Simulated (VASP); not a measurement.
## A VASP 6.6.1 single-point calculation on MgSe

INCAR

```
NSW = 0
LCHARG = .FALSE.
LWAVE = .FALSE.
NBANDS = 6
ISIF = 2
NELM = 120
EDIFF = 1E-7
SIGMA = 0.02
LREAL = .FALSE.
ENCUT = 520
IVDW = 20
ISMEAR = -1
LASPH = .TRUE.
IBRION = -1
GGA = PE
PREC = Accurate
```

KPOINTS

```
KPOINTS created by Atomic Simulation Environment
0
Gamma
8 8 8
0 0 0
```

POSCAR

```
Mg Se
 1.0000000000000000
    -0.0000000000000000    2.9735414862069010    2.9735414862069010
     2.9735414862069010    0.0000000000000000    2.9735414862069010
     2.9735414862069010    2.9735414862069010    0.0000000000000000
 Mg  Se
   1   1
Cartesian
  0.0000000000000000  0.0000000000000000 -0.0000000000000000
  1.4867707431034505  1.4867707431034505  1.4867707431034505
```

The recommended PBE PAW datasets give the neutral cell 8 valence electrons.

Command

```
mpirun -np 1 vasp_std
```

OSZICAR

```
N       E                     dE             d eps       ncg     rms          rms(c)
DAV:   1     0.298313331262E+02    0.29831E+02   -0.33507E+03   348   0.103E+03
DAV:   2    -0.613592804645E+01   -0.35967E+02   -0.34584E+02   504   0.132E+02
DAV:   3    -0.785552932223E+01   -0.17196E+01   -0.17196E+01   360   0.392E+01
DAV:   4    -0.786801485870E+01   -0.12486E-01   -0.12486E-01   582   0.411E+00
DAV:   5    -0.786803191757E+01   -0.17059E-04   -0.17059E-04   432   0.111E-01    0.299E+00
DAV:   6    -0.754577556128E+01    0.32226E+00   -0.78944E-01   348   0.534E+00    0.188E+00
DAV:   7    -0.751030632369E+01    0.35469E-01   -0.26173E-01   396   0.324E+00    0.979E-01
DAV:   8    -0.751552627925E+01   -0.52200E-02   -0.10109E-02   372   0.102E+00    0.214E-01
DAV:   9    -0.751554645846E+01   -0.20179E-04   -0.10547E-04   540   0.105E-01    0.158E-01
DAV:  10    -0.751583019871E+01   -0.28374E-03   -0.90934E-04   372   0.241E-01    0.686E-02
DAV:  11    -0.751579626626E+01    0.33932E-04   -0.10691E-04   438   0.638E-02    0.280E-02
DAV:  12    -0.751579633562E+01   -0.69360E-07   -0.24505E-05   366   0.328E-02    0.698E-03
DAV:  13    -0.751579618138E+01    0.15423E-06   -0.42789E-07   504   0.558E-03    0.241E-03
DAV:  14    -0.751579611514E+01    0.66247E-07   -0.13421E-07   270   0.253E-03
   1 F= -.81157220E+01 E0= -.81157220E+01  d E =-.184937E-10
```

Standard output (part)

```
POSCAR found type information on POSCAR MgSe
 POSCAR found :  2 types and       2 ions
 LDA part: xc-table for (Slater+PW92), standard interpolation
 POSCAR, INCAR and KPOINTS ok, starting setup
 WAVECAR not read
 entering main loop
 augmentation electrons   8.06727040628911
 total        electrons   8.06727040628911
 augmentation electrons   89.6371271659368
 total        electrons   89.6371271659368
 augmentation electrons  -1.03524870468882
 soft         electrons   9.10251899594803
 total        electrons   8.06727029125921
 translations:           2           2           2
```

From OUTCAR

```
k-points           NKPTS =     29   k-points in BZ     NKDIM =     29   number of bands    NBANDS=      6

   NELECT =       8.0000    total number of electrons

   dimension x,y,z NGX =    32 NGY =   32 NGZ =   32
   dimension x,y,z NGXF=    64 NGYF=   64 NGZF=   64

  energy-cutoff  :      520.00
  volume of cell :       52.58
      direct lattice vectors                 reciprocal lattice vectors
     0.000000000  2.973541486  2.973541486    -0.168149663  0.168149663  0.168149663
     2.973541486  0.000000000  2.973541486     0.168149663 -0.168149663  0.168149663
     2.973541486  2.973541486  0.000000000     0.168149663  0.168149663 -0.168149663

 k-points in reciprocal lattice and weights: KPOINTS created by Atomic Simulation Env
   0.00000000  0.00000000  0.00000000       0.002
   0.12500000  0.00000000  0.00000000       0.016
   0.25000000  0.00000000  0.00000000       0.016
   0.37500000  0.00000000  0.00000000       0.016
   0.50000000  0.00000000  0.00000000       0.008
   0.12500000  0.12500000  0.00000000       0.012
   0.25000000  0.12500000  0.00000000       0.047
   0.37500000  0.12500000  0.00000000       0.047
   ...

 E-fermi :   1.0646

 k-point     1 :       0.0000    0.0000    0.0000
  band No.  band energies     occupation
      1     -10.9324      2.00000
      2       0.6686      2.00000
      3       0.6686      2.00000
      4       0.6686      2.00000
      5       3.3078      0.00000
      6       7.7823      0.00000

 k-point     2 :       0.1250    0.0000    0.0000
  band No.  band energies     occupation
      1     -10.8596      2.00000
      2      -0.1023      2.00000
      3       0.6083      2.00000
      4       0.6083      2.00000
      5       4.0453      0.00000
      6       7.6162      0.00000

 k-point     3 :       0.2500    0.0000    0.0000
  band No.  band energies     occupation
      1     -10.6730      2.00000
      2      -1.3007      2.00000
      3       0.4733      2.00000
      4       0.4733      2.00000
      5       4.8437      0.00000
      6       7.8316      0.00000

 k-point     4 :       0.3750    0.0000    0.0000
  band No.  band energies     occupation
      1     -10.4676      2.00000
      2      -2.2003      2.00000
      3       0.3507      2.00000
      4       0.3507      2.00000
      5       4.9385      0.00000
      6       7.7516      0.00000

 k-point     5 :       0.5000    0.0000    0.0000
  band No.  band energies     occupation
      1     -10.3759      2.00000
      2      -2.5335      2.00000
      3       0.3030      2.00000
      4       0.3030      2.00000
      5       4.8918      0.00000
      6       7.6010      0.00000

 k-point     6 :       0.1250    0.1250    0.0000
  band No.  band energies     occupation
      1     -10.8355      2.00000
      2      -0.1138      2.00000
      3       0.4696      2.00000
      4       0.4696      2.00000
      5       4.3120      0.00000
      6       7.1991      0.00000

 k-point     7 :       0.2500    0.1250    0.0000
  band No.  band energies     occupation
      1     -10.6866      2.00000
      2      -1.0088      2.00000
      3       0.2887      2.00000
      4       0.3222      2.00000
      5       5.1292      0.00000
      6       6.9692      0.00000

 ...

  Total      -0.11309    -0.11309    -0.11309    -0.00000    -0.00000    -0.00000
  in kB      -3.44577    -3.44577    -3.44577    -0.00000    -0.00000    -0.00000
  external pressure =       -3.45 kB  Pullay stress =        0.00 kB

 POSITION                                       TOTAL-FORCE (eV/Angst)
 -----------------------------------------------------------------------------------
      0.00000      0.00000      0.00000        -0.000000     -0.000000     -0.000000
      1.48677      1.48677      1.48677         0.000000      0.000000      0.000000
 -----------------------------------------------------------------------------------
    total drift:                               -0.000000     -0.000000     -0.000000

  FREE ENERGIE OF THE ION-ELECTRON SYSTEM (eV)
  ---------------------------------------------------
  free  energy   TOTEN  =        -8.1157220262 eV

  energy  without entropy=       -8.1157220261  energy(sigma->0) =       -8.11572203
```

It converged. Results: gap between bands v and c on the k mesh 2.64 eV; least direct gap on the k mesh 2.64 eV; pressure -0.3 GPa. Band v is the last that the valence electrons fill when counted band by band, and c is the next.

On sound settings PBE gives a gap of 2.64 eV on its mesh and a pressure of 1.1 GPa for the intended cell.

The run took about 14 s on one core of a shared host (Intel Xeon Platinum 8488C) and held 0.18 GiB at most.
